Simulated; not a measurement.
Structure: Bi (buckled honeycomb monolayer), at its r2SCAN minimum. In-plane lattice: a = 4.315 Å, b = 4.315 Å, γ = 120.0°; thickness between the outer nuclei 1.71 Å. Around Bi lie 3 Bi at 3.02 Å.

```
Bi
1.0
     4.31490    0.00000    0.00000
    -2.15745    3.73681    0.00000
     0.00000    0.00000   27.05307
Bi
2
Direct
  0.33333 0.66667 0.31274
  0.66667 0.33333 0.37577
```
Periodic in the plane only; c spans the vacuum.

The questions ask for values computed with an electronic-structure code on this geometry. No magnetic order. The prototype was imposed, so other structures may be more stable.

Task: Is there a gap with PBE, and of what kind?

Result: PBE gives a direct gap of 0.60 eV at Γ.

Task: What does r2SCAN give for the gap (12×12×1 mesh)?

Result: r2SCAN gives a direct gap of 0.88 eV at Γ. The gap differs by +0.28 eV from PBE's.

Task: How does the gap change from PBE to HSE06+SOC (6×6×1)?

Result: The HSE06+SOC gap is direct at Γ: 0.61 eV. Spin-orbit coupling itself accounts for -0.42 eV. The gap differs by +0.01 eV from PBE's.

Task: What does Hartree-Fock give for the gap (6×6×1 mesh)?

Result: Hartree-Fock gives a direct gap of 5.07 eV at Γ. The gap differs by +4.47 eV from PBE's.

Task: What do these levels agree on?

Result: r2SCAN covers 65 % of the step from PBE to HSE06. Spin-orbit coupling moves the least or the direct gap by up to 0.42 eV, so it has to be included where a tenth of an eV counts. All these functionals give a gap of the same kind, direct.

Only the levels marked +SOC include spin-orbit coupling.

The meshes of the hybrids are coarse, so their gaps aren't converged to the digits shown.

Time and hardware: 11 timed runs behind this (inputs of 2 atoms) took 6.7 to 88 s of wall time each (median 29 s), on 2 threads of AMD EPYC 7R13 (Zen 3), plus one NVIDIA H100 GPU for 8 of the runs. For example: PBE band structure, 8.5 s on 2 threads; r2SCAN single point, 14 s on 2 threads; r2SCAN relaxation, 29 s on one NVIDIA H100 GPU, with 2 threads; HSE06 single point, 56 s on one NVIDIA H100 GPU, with 2 threads. Each time covers all that its run computed. The hosts were shared, and the program was a development build.
